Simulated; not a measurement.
# Cu started on a Li site and an F vacancy in rocksalt LiF, 63 atoms, charge +1

Aim: let the atoms about the defect relax, then find its formation energy and its levels in the gap by PBEsol, HSE06 and r²SCAN.

Method: density functional theory, PAW datasets, plane waves.

**1. Starting point**

63 atoms (31 F, 31 Li, 1 Cu); a = 8.015 Å, b = 8.015 Å, c = 8.015 Å, α = 90.00°, β = 90.00°, γ = 90.00°. All atoms were shaken off their sites by about 0.02 Å along each axis. Defect site 1: (0.500, 0.500, 0.500). Defect site 2: (0.250, 0.250, 0.250).

Steps to follow: (2) PBEsol relaxation at the single k point (¼, ¼, ¼), on 8 threads of Intel Xeon Platinum 8259CL at 2.50GHz; (3) HSE06 single point at the single k point (¼, ¼, ¼), on 8 threads of Intel Xeon Platinum 8259CL at 2.50GHz; (4) r²SCAN single point at the single k point (¼, ¼, ¼), on 8 threads of Intel Xeon Platinum 8259CL at 2.50GHz.

**2. Relaxation of the positions (PBEsol)**

File in.yaml:

```yaml
crystal:
  lattice:
    - [8.015185, 0.000000, 0.000000]
    - [0.000000, 8.015185, 0.000000]
    - [0.000000, 0.000000, 8.015185]
  atoms:
    - { symbol: F, position: [0.248787, 0.000157, 0.995784] }
    - { symbol: F, position: [0.250774, 0.000715, 0.499944] }
    - { symbol: F, position: [0.246904, 0.497539, 0.998966] }
    - { symbol: F, position: [0.252283, 0.498404, 0.500004] }
    - { symbol: F, position: [0.751652, 0.999489, 0.998254] }
    - { symbol: F, position: [0.748476, 0.002732, 0.500200] }
    - { symbol: F, position: [0.751817, 0.499840, 0.997220] }
    - { symbol: F, position: [0.753877, 0.496070, 0.496678] }
    - { symbol: F, position: [0.997171, 0.251817, 0.999944] }
    - { symbol: F, position: [0.001868, 0.247646, 0.500705] }
    - { symbol: F, position: [0.998970, 0.746866, 0.001211] }
    - { symbol: F, position: [0.006436, 0.752634, 0.499012] }
    - { symbol: F, position: [0.501559, 0.248275, 0.997025] }
    - { symbol: F, position: [0.500666, 0.244945, 0.502109] }
    - { symbol: F, position: [0.501982, 0.754284, 0.000377] }
    - { symbol: F, position: [0.495993, 0.749960, 0.499714] }
    - { symbol: F, position: [0.000984, 0.997286, 0.247998] }
    - { symbol: F, position: [0.000356, 0.999763, 0.747538] }
    - { symbol: F, position: [0.998332, 0.500408, 0.248211] }
    - { symbol: F, position: [0.002060, 0.499434, 0.755821] }
    - { symbol: F, position: [0.496870, 0.002241, 0.245398] }
    - { symbol: F, position: [0.499304, 0.997476, 0.749755] }
    - { symbol: F, position: [0.500521, 0.500234, 0.251773] }
    - { symbol: F, position: [0.499890, 0.499699, 0.747647] }
    - { symbol: F, position: [0.254210, 0.251253, 0.753281] }
    - { symbol: F, position: [0.254631, 0.750958, 0.250208] }
    - { symbol: F, position: [0.252348, 0.751100, 0.750556] }
    - { symbol: F, position: [0.747052, 0.253806, 0.251180] }
    - { symbol: F, position: [0.753257, 0.245569, 0.751735] }
    - { symbol: F, position: [0.748827, 0.748871, 0.249899] }
    - { symbol: F, position: [0.754628, 0.749727, 0.749149] }
    - { symbol: Li, position: [0.003419, 0.999551, 0.000501] }
    - { symbol: Li, position: [0.004275, 0.997221, 0.497800] }
    - { symbol: Li, position: [0.997879, 0.500280, 0.998268] }
    - { symbol: Li, position: [0.000179, 0.500108, 0.497063] }
    - { symbol: Li, position: [0.501543, 0.999414, 0.002485] }
    - { symbol: Li, position: [0.501243, 0.998993, 0.501119] }
    - { symbol: Li, position: [0.499278, 0.500783, 0.999038] }
    - { symbol: Li, position: [0.246631, 0.249476, 0.000606] }
    - { symbol: Li, position: [0.254210, 0.251136, 0.497371] }
    - { symbol: Li, position: [0.251545, 0.749243, 0.997677] }
    - { symbol: Li, position: [0.252836, 0.752670, 0.501857] }
    - { symbol: Li, position: [0.751265, 0.251272, 0.999334] }
    - { symbol: Li, position: [0.748644, 0.255482, 0.500851] }
    - { symbol: Li, position: [0.745171, 0.748749, 0.004609] }
    - { symbol: Li, position: [0.754756, 0.748928, 0.498082] }
    - { symbol: Li, position: [0.250920, 0.999642, 0.247412] }
    - { symbol: Li, position: [0.250377, 0.000497, 0.750435] }
    - { symbol: Li, position: [0.251413, 0.496288, 0.247550] }
    - { symbol: Li, position: [0.251889, 0.497396, 0.749095] }
    - { symbol: Li, position: [0.749087, 0.002254, 0.251234] }
    - { symbol: Li, position: [0.751509, 0.995925, 0.746316] }
    - { symbol: Li, position: [0.749224, 0.499086, 0.252762] }
    - { symbol: Li, position: [0.746392, 0.501888, 0.753130] }
    - { symbol: Li, position: [0.002101, 0.250107, 0.247065] }
    - { symbol: Li, position: [0.000365, 0.251068, 0.751433] }
    - { symbol: Li, position: [0.999000, 0.748430, 0.250602] }
    - { symbol: Li, position: [0.004357, 0.751141, 0.748433] }
    - { symbol: Li, position: [0.498860, 0.247244, 0.253037] }
    - { symbol: Li, position: [0.499588, 0.248356, 0.749074] }
    - { symbol: Li, position: [0.501322, 0.748255, 0.245553] }
    - { symbol: Li, position: [0.500511, 0.753674, 0.744695] }
    - { symbol: Cu, position: [0.500410, 0.501903, 0.496584] }
  symmetry: { detect: false }
kpoints:
  mp_grid: { grid: [1, 1, 1], shift: [0.25, 0.25, 0.25] }
hamiltonian:
  xc: pbesol
total_charge: 1
scf:
  occupations: { method: fermi_dirac, width: 0.01 }
relax:
  f_tol: 0.03
  max_steps: 80
  escape_saddle: false
  adjacent_minimum: "off"
output:
  forces: true
  eigenvalues: true
  populations: true
  charged_corrections: { epsilon: 9 }
  write_density: true
  write_potential: true
  elf: true
  volumetric_format: npy
```

On the command line:

```bash
> dft run in.yaml --threads 8 --pin off --max-ram 13300MiB --runs-dir r --events-out ev --progress --plain
```

After this run come: HSE06 single point; r²SCAN single point.

**Question.** What will these runs give? Wanted: for each run, formation energy; host gap; top filled to lowest empty.

The runs gave:

| level | time | formation energy (eV) | host gap (eV) | top filled to lowest empty (eV) |
| --- | --- | --- | --- | --- |
| PBEsol, relaxation | 48 s (8 CPU threads) | 6.06 | 9.05 | 2.11 |
| HSE06 | 79 s (8 CPU threads) | 4.21 | 11.54 | 4.39 |
| r²SCAN | 17 s (8 CPU threads) | 5.99 | 10.20 | 2.21 |

```
     quantity                             value
   relaxation  8 recorded steps, 1.96 eV gained
largest shift                     0.22 Å (Li49)
```

**In words.** Relaxation gains 1.96 eV, with shifts up to 0.22 Å (Li49). The formation energy at E_F = VBM goes from 6.06 eV (PBEsol) to 4.21 eV (HSE06), as the host gap goes from 9.05 to 11.54 eV. The reservoirs are the elements' reference phases; where the defect changes the composition, the value depends on that choice. r²SCAN puts 7 localised levels over 0.1 eV inside the gap, at 5.04 (filled), 5.04 (filled), 5.07 (filled), 5.75 (filled) eV (the lowest four), the tightest of them shared by about 1 atoms. The price of HSE06 is about 4.6 times the time of r²SCAN here. The host's edges were read at Γ, so band-like levels at this k point need not coincide with them. Finite-cell errors of some tenths of an eV remain in such numbers. The dielectric constant of 9.0 in the correction is an assumed value.
